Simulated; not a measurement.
Theory: DFT PBE, scalar-relativistic, plane waves, PAW. Settings: cutoff 420 eV, Γ-centred meshes spaced at most about 0.3 Å⁻¹ (2π included), Gaussian smearing. No spin polarisation in the final relaxations.

All energies are static (0 K, no zero-point motion).

Two relaxed structures of Al₃GaSb₄:

A. Space group Pmm2 (No. 25), orthorhombic, a = 4.405 Å, b = 8.802 Å, c = 6.213 Å. Al on a site of symmetry m is surrounded by 4 Sb at 2.69–2.70 Å; around Al on a site of symmetry mm2 lie 4 Sb at 2.69–2.70 Å; Ga is surrounded by 4 Sb at 2.69 Å; around Sb on a site of symmetry m lie 1 Ga at 2.69 Å and 3 Al at 2.69–2.70 Å; Sb on a site of symmetry mm2 has 4 Al at 2.69–2.70 Å; 1 more site not described.

B. Space group P-4m2 (No. 115), tetragonal, a = 4.405 Å, c = 12.413 Å. Around Al on a site of symmetry 2mm lie 4 Sb at 2.69–2.70 Å; Al on a site of symmetry -4m2 is surrounded by 4 Sb at 2.70 Å; around Ga lie 4 Sb at 2.69 Å; around Sb on its first site lie 4 Al at 2.70 Å; Sb on its second site is surrounded by 2 Ga at 2.69 Å and 2 Al at 2.69 Å.

**Question.** Which arrangement of the elements on these sites is preferred, and by what margin?

**Answer.** They are level within the accuracy (under 1 meV/atom apart). The two share one framework of sites and differ in which element sits where. A has Al and Ga ordered on zinc blende sites, space group Pmm2 (No. 25), 30.1 Å³/atom and a gap of 0.71 eV on its mesh; B has Al and Ga ordered on zinc blende sites, space group P-4m2 (No. 115), 30.1 Å³/atom and a gap of 0.74 eV. Counting Sb atoms around Al and Ga (those within 1.25 times the shortest such distance or 1.15 times the sum of covalent radii, 1.27 where that leaves under three), A and B both have Al 4, Ga 4. Both come from invented guesses.

These runs have no spin–orbit coupling, which can matter for Sb. Kohn–Sham gaps at this level usually fall short of measured ones. The missing spin–orbit coupling can work the other way here. Cells relaxed within their symmetry can be saddle points.

Cost: of two of the runs behind this (PBE cell relaxation; inputs of 8 atoms), the shorter took 3.5 min of wall time and the longer 7.2 min, on one thread of Intel Xeon at 2.5 GHz (Skylake/Cascade Lake). Launch command: `dft run input.yaml --threads 1 --pin off --max-ram 2560MiB --backend cpu --events-out ev --progress --plain --runs-dir out`. The hosts were shared, so the times are rough. The program was a development build.
